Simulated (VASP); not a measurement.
## VASP inputs for AlGaN₂ (strained ordered alloy on zincblende lattice)

INCAR

```
EDIFF = 1E-7
PREC = Accurate
GGA = PE
ISMEAR = -1
ISIF = 2
ENCUT = 520
LCHARG = .FALSE.
LWAVE = .FALSE.
NELM = 120
SIGMA = 0.02
NBANDS = 21
NSW = 0
LREAL = .FALSE.
IBRION = -1
LASPH = .TRUE.
```

KPOINTS

```
KPOINTS created by Atomic Simulation Environment
0
Gamma
10 10 10
0 0 0
```

KPOINTS_OPT

```
special points
8
Reciprocal
0.0000000000 0.0000000000 0.0000000000 1
-0.5000000000 -0.5000000000 -0.5000000000 1
-0.5000000000 -0.1875000281 -0.8124999719 1
-0.1875000281 0.1875000281 -0.5000000000 1
0.0000000000 0.0000000000 -0.5000000000 1
0.0000000000 0.3437500140 -0.3437500140 1
-0.3437500140 0.0000000000 -0.6562499860 1
-0.5000000000 0.0000000000 -0.5000000000 1
```

POSCAR

```
Al Ga N
 1.0000000000000000
     1.5242979416219806    0.8800538269039762    5.1771743941028330
    -1.5242979416219806    0.8800538269039762    5.1771743941028330
     0.0000000000000000   -1.7601076538579523    5.1771743940943331
 Al  Ga  N
   1   1   2
Cartesian
  1.5242979416219804  0.8800538269040047  5.1682808413119128
  0.0000000000000000 -0.0000000000249316  7.7444796057490608
 -0.0000000000000000 -0.0000000000186638  5.7975515012622925
 -0.0000000000000000 -0.0000000000439337 13.6470280148045671
```

VASP ran with the recommended PBE PAW datasets (26 valence electrons in the cell).

Question: What does this run give?

Answer: gap between bands v and c 2.85 eV; least direct gap 2.85 eV; pressure 15.4 GPa; largest force 0.12 eV/Å.

Band v is the last that the valence electrons fill when counted band by band, and c is the next. Levels in eV from the top of v:

```json
{"point": "Γ", "v−1": "0.00", "v": "0.00", "c": "2.85", "c+1": "6.54"}
{"point": "T", "v−1": "-0.13", "v": "-0.13", "c": "5.07", "c+1": "5.79"}
{"point": "H_2", "v−1": "-2.20", "v": "-2.12", "c": "5.41", "c+1": "5.73"}
{"point": "H_0", "v−1": "-2.20", "v": "-2.12", "c": "5.41", "c+1": "5.73"}
{"point": "L", "v−1": "-1.95", "v": "-1.65", "c": "5.38", "c+1": "5.74"}
{"point": "S_0", "v−1": "-2.37", "v": "-2.07", "c": "5.24", "c+1": "6.27"}
{"point": "S_2", "v−1": "-2.37", "v": "-2.07", "c": "5.24", "c+1": "6.27"}
{"point": "F", "v−1": "-1.26", "v": "-0.99", "c": "3.04", "c+1": "5.58"}
```

The PBE single point behind this (4 atoms in its input) took 5.6 min (wall time) on one MPI rank of Intel Xeon Platinum 8488C. Launch command: `mpirun -np 1 vasp_std`. The host was shared with other jobs, which can slow a run.
